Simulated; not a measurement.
## Energy ranking of Si₂P₃ structures

Method: DFT PBE, scalar-relativistic, plane waves, PAW. All cells share a 420 eV cutoff and Γ-centred k meshes spaced at most about 0.3 Å⁻¹ (about 0.25 or finer for metals, 2π included). No spin polarisation.

The zero of energy is the elements' standard structures at the same level; no fitted shifts are applied. The references include black phosphorus.

Temperature and zero-point effects are left out. Larger cells and other orderings weren't all tried, so the list isn't exhaustive. The k mesh leaves some 4 meV/atom of noise in the energy of each metallic cell. Weakly bound directions are ill-defined at this level, which has no dispersion term (P-3m1 at 24.2 Å³/atom, R-3m at 19.5 Å³/atom, P-3m1 at 24.0 Å³/atom, R3m, P-3m1 at 16.2 Å³/atom and others), and this can change margins and order among such cells. Kohn–Sham gaps at this level usually fall short of measured ones. In Imm2, R3m, R-3m at 15.5 Å³/atom, P-3m1 at 16.2 Å³/atom, C2/m and others an odd number of electrons in the primitive cell allows no gap without spin; a larger cell or a magnetic state could open one. The reference form of P is held partly by dispersion forces, which this level lacks.

Invented guesses were relaxed alike, and ends that match in structure were merged. ΔE counts from the first row. Coordination counts P atoms around Si (those within 1.25 times the shortest such distance or 1.15 times the sum of covalent radii; a plus sign parts nearer from farther groups; the shortest distance is added where it is long for a bond; a slash parts the counts of unlike sites). The ends were matched against large subsets of the Crystallography Open Database and the Materials Project, so a missing match doesn't prove that a structure is unreported.

```csv
#,reached from,type and space group,atoms,Å³/atom,coordination,ΔE (meV/atom),gap on mesh (eV),in databases
1,a cell proposed by chemical analogy,P-3m1 (No. 164),10,24.2,Si 3,0,1.10,no match
2,"a relaxed cell, shaken at random and relaxed again",R-3m (No. 166),10,19.5,Si 4/6,22,0.00,no match
3,a cell proposed by chemical analogy,Imm2 (No. 44),5,20.2,Si 4,106,0.00,no match
4,a cell proposed by chemical analogy,P-3m1 (No. 164),10,24.0,Si 3/3+3 from 3.9 Å,137,0.15,no match
5,a cell proposed by chemical analogy,R3m (No. 160),5,16.8,Si 4/6,139,0.00,no match
6,a cell proposed by chemical analogy,"tetradymite, R-3m (No. 166)",5,15.5,Si 6,168,0.00,no match
7,Ga3Ni2 type (P-3m1),P-3m1 (No. 164),5,16.2,Si 6,224,0.00,no match
8,Mg2C3 type (C2/m),C2/m (No. 12),5,16.1,Si 5,344,0.00,no match
9,P2Rh3 type (P-4m2),P-4m2 (No. 115),5,15.6,Si 7,408,0.00,no match
10,In3Ni2 type (P-3m1),P-3m1 (No. 164),5,16.1,Si 8,483,0.00,no match
11,random cell,I4/mmm (No. 139),5,15.8,Si 5,508,0.00,no match
12,Mg3P2 type (Pn-3m),Pn-3m (No. 224),10,18.1,Si 6,511,0.00,no match
13,random cell,I4/mmm (No. 139),5,23.5,Si 1+4,569,0.00,no match
14,Co3Ge2 type (P-6m2),P-6m2 (No. 187),5,18.0,Si 3/6,642,0.00,no match
15,random cell,Pm-3m (No. 221),5,18.1,Si 6/12 from 3.2 Å,965,0.00,no match
```

The lowest: Space group P-3m1 (No. 164), trigonal, a = 3.497 Å, c = 22.841 Å. Si on its first site has 3 P at 2.26 Å and 1 Si at 2.35 Å; around Si on its second site lie 3 P at 2.26 Å and 1 Si at 2.35 Å; P on its first site has 3 P at 2.35 Å; P on its second site has 3 Si at 2.26 Å; P on its third site has 3 Si at 2.26 Å. Its energy over the elements is −0.102 eV/atom. It lies below the elements, which doesn't yet make it stable against other compounds or structures. An observed structure of this formula, if there is one, may be missing.

```cif
data_structure
_symmetry_space_group_name_H-M 'P-3m1'
_symmetry_Int_Tables_number 164
_cell_length_a 3.4969
_cell_length_b 3.4969
_cell_length_c 22.8407
_cell_angle_alpha 90.000
_cell_angle_beta 90.000
_cell_angle_gamma 120.000
_cell_volume 241.89
loop_
_atom_site_label
_atom_site_type_symbol
_atom_site_symmetry_multiplicity
_atom_site_Wyckoff_symbol
_atom_site_fract_x
_atom_site_fract_y
_atom_site_fract_z
_atom_site_occupancy
Si1 Si 2 d 0.66667 0.33333 0.36523 1
Si2 Si 2 d 0.66667 0.33333 0.26244 1
P1 P 2 d 0.33333 0.66667 0.02626 1
P2 P 2 d 0.33333 0.66667 0.41011 1
P3 P 2 c 0.00000 0.00000 0.21755 1
```

The second: Space group R-3m (No. 166), trigonal, a = 3.591 Å, c = 52.270 Å. Around Si on its first site lie 4 P at 2.25–2.30 Å; around Si on its second site lie 6 P at 2.38–2.41 Å; around P on its first site lie 3 Si at 2.30 Å; P on its second site is surrounded by 1 P at 2.15 Å and 3 Si at 2.41 Å; 1 more site not described. Counting P atoms around Si, the first has Si 3 and the second has Si 4/6. The first holds Si–Si pairs (shortest 2.35 Å) and P–P nets (shortest 2.35 Å); the second holds P–P pairs (shortest 2.15 Å). Shaken at random and relaxed again, row 8 falls into row 2, 0.32 eV/atom lower, so it is a saddle point or a shallow minimum. Cells without such a test can be saddle points. Some candidate types were left out of the draw beforehand, so a known form may be missing.
